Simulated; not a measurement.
**CaZn2P2: relaxation**

input.yaml:

```yaml
crystal:
  lattice:
    - [4.090729, 0.0, 0.0]
    - [-2.045364, 3.542677, 0.0]
    - [0.0, 0.0, 6.889959]
  atoms:
    - { symbol: P, position: [0.3333, 0.6667, 0.2583] }
    - { symbol: P, position: [0.6667, 0.3333, 0.7417] }
    - { symbol: Ca, position: [0.0, 0.0, 0.0] }
    - { symbol: Zn, position: [0.3333, 0.6667, 0.6303] }
    - { symbol: Zn, position: [0.6667, 0.3333, 0.3697] }
  symmetry: { tolerance: 0.0003 }
kpoints:
  mp_grid: { grid: [7, 7, 4], shift: [0, 0, 0] }
magnetization:
  spin_polarized: false
scf:
  occupations: { method: fermi_dirac, width: 0.015 }
  lower_state_search: "off"
hamiltonian:
  pseudopotentials: { kind: paw }
  xc: pbe
basis:
  ecutwfc: 420
  fft_grid_basis: typed
relax:
  max_steps: 40
  cell: { p_target: 0.0 }
  f_tol: 0.03
output:
  forces: true
  stress: true
  eigenvalues: true
  bader: true
  populations: true
  elf: true
  write_potential: true
  volumetric_format: npy
  dos:
    e_range: [-12, 8]
    de: 0.05
    projected: { site_lists: { Ca: [Ca], P: [P], Zn: [Zn] } }
checkpoint:
  read: saved_state
```

Launch command:

```bash
dft run input.yaml --threads 2 --pin off --max-ram 3584MiB --backend cpu --events-out ev --progress --plain --runs-dir out
```

Origin of the cell: a known structure type with other elements, at an estimated volume, so it need not be a known compound.

The saved state is a converged single point of the same cell.

Steps («new basis» is an SCF on plane waves selected anew at the same cell):

| step | ΔF (meV/atom) | max force component (eV/Å) | P (GPa) | volume (Å³) | SCF iterations | step was |
| --- | --- | --- | --- | --- | --- | --- |
| 1 | 0.0 | 0.270 | -2.29 | 99.85 | 5 | accepted |
| 2 | -5.7 | 0.114 | -0.51 | 97.26 | 6 | accepted |
| 3 | -6.4 | 0.044 | 0.04 | 96.73 | 5 | accepted |
| 4 | -6.5 | 0.012 | 0.07 | 96.64 | 5 | accepted |
| 5 | -6.5 | 0.001 | 0.00 | 96.74 | 5 | accepted |
| 6 | -6.3 | 0.001 | 0.00 | 96.74 | 7 | new basis |

Before:

Space group P-3m1 (No. 164); the run's cell has a = 4.091 Å, b = 4.091 Å, c = 6.890 Å, α = 90.00°, β = 90.00°, γ = 120.00°. Shortest distances: P–Zn 2.48 Å, Ca–P 2.96 Å, Zn–Zn 2.97 Å, Ca–Zn 3.47 Å.

The relaxed structure.

Space group P-3m1 (No. 164); the run's cell has a = 4.042 Å, b = 4.042 Å, c = 6.836 Å, α = 90.00°, β = 90.00°, γ = 120.00°. Shortest distances: P–Zn 2.44 Å, Ca–P 2.94 Å, Zn–Zn 2.97 Å, Ca–Zn 3.42 Å.

```
CELL_PARAMETERS angstrom
4.04233 0.00000 0.00000
-2.02116 3.50076 0.00000
0.00000 0.00000 6.83599
ATOMIC_POSITIONS crystal
P 0.33333 0.66667 0.26187
P 0.66667 0.33333 0.73813
Ca 0.00000 0.00000 0.00000
Zn 0.33333 0.66667 0.63376
Zn 0.66667 0.33333 0.36624
```

* Free energy lowered by: 6.3 meV/atom
* Volume change: -3.12 %
* Final pressure: 0.00 GPa
* Relaxation steps listed: 6
* Formation energy (elements under the same functional, gases as molecules, uncorrected): -0.721 eV/atom

Caveats: the relaxation held the start's symmetry, so the end may be a saddle point.

Time: 41 s of wall time on 2 CPU thread(s) of a shared host, from a saved density.
